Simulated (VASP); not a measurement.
# TiO₂: screened Coulomb integrals of an active space by constrained RPA

TiO₂, molecule in box, 3 atoms in the cell. PBE, constrained RPA for the effective Coulomb interaction; PAW potentials O_GW, Ti_sv_GW (PBE set).

Target states: HOMO and LUMO; Empty bands asked for: 320; Cutoff of the response function (eV): 180.

## Input

INCAR.step1:
```
SYSTEM = TiO2
ENCUT = 420
PREC = Accurate
ISMEAR = -1
SIGMA = 0.02
LASPH = .True.
EDIFF = 1E-7
GGA = PE
ALGO = Normal
NELM = 150
LWAVE = .True.
LCHARG = .False.
```

INCAR.step2, as INCAR.step1 but for:
```
- ALGO = Normal
- NELM = 150
+ ALGO = Exact
+ NELM = 1
+ NBANDS = 332
+ LOPTICS = .True.
```

INCAR.step3:
```
SYSTEM = TiO2
ENCUT = 420
PREC = Accurate
ISMEAR = -1
SIGMA = 0.02
LASPH = .True.
GGA = PE
ALGO = CRPA
NBANDS = 332
ENCUTGW = 180
PRECFOCK = Fast
LOCALIZED_BASIS = BLOCH
LWAVE = .False.
LCHARG = .False.
NCRPA_BANDS = 12 13
NTARGET_STATES = 12 13
```

KPOINTS:
```
k-points
0
Gamma
  1 1 1
```

POSCAR:
```
TiO2
1.0
    7.9800000000      0.0000000000      0.0000000000
    0.0000000000      7.4200000000      0.0000000000
    0.0000000000      0.0000000000      7.2200000000
O Ti
2 1
Direct
    0.6238784400      0.5957412400      0.5845429400
    0.3761215600      0.4116981100      0.4154570600
    0.5253822000      0.4042587600      0.5688919600
```

Commands (each step's output is kept before the next begins):
```
cat potpaw_PBE.64/O_GW/POTCAR potpaw_PBE.64/Ti_sv_GW/POTCAR > POTCAR
cp INCAR.step1 INCAR
mpirun -np 4 vasp_std > vasp.out
cp INCAR.step2 INCAR
mpirun -np 4 vasp_std > vasp.out
cp INCAR.step3 INCAR
mpirun -np 4 vasp_std > vasp.out
```

## Result

- Screened Coulomb integral, mean over all pairs of target states (eV): 7.04
- Bare Coulomb integral, mean over all pairs (eV): 8.94
- Screened exchange between different states, mean (eV): 0.06
- Bare exchange between different states, mean (eV): 0.13

Target levels:

| Band | Energy (eV) | Occupation |
|---|---|---|
| 12 | -5.04 | 1.00 |
| 13 | -2.68 | 0.00 |

Screened density-density integrals (eV):

| Band | 12 | 13 |
|---|---|---|
| 12 | 8.77 | 6.34 |
| 13 | 6.34 | 6.73 |

Screened exchange integrals (eV):

| Band | 12 | 13 |
|---|---|---|
| 12 | 8.77 | 0.06 |
| 13 | 0.06 | 6.73 |

Bare density-density integrals (eV):

| Band | 12 | 13 |
|---|---|---|
| 12 | 12.93 | 7.03 |
| 13 | 7.03 | 8.77 |

VASP 6.6.1 took 2531 s on 4 cores (AMD EPYC 7571), a shared host.
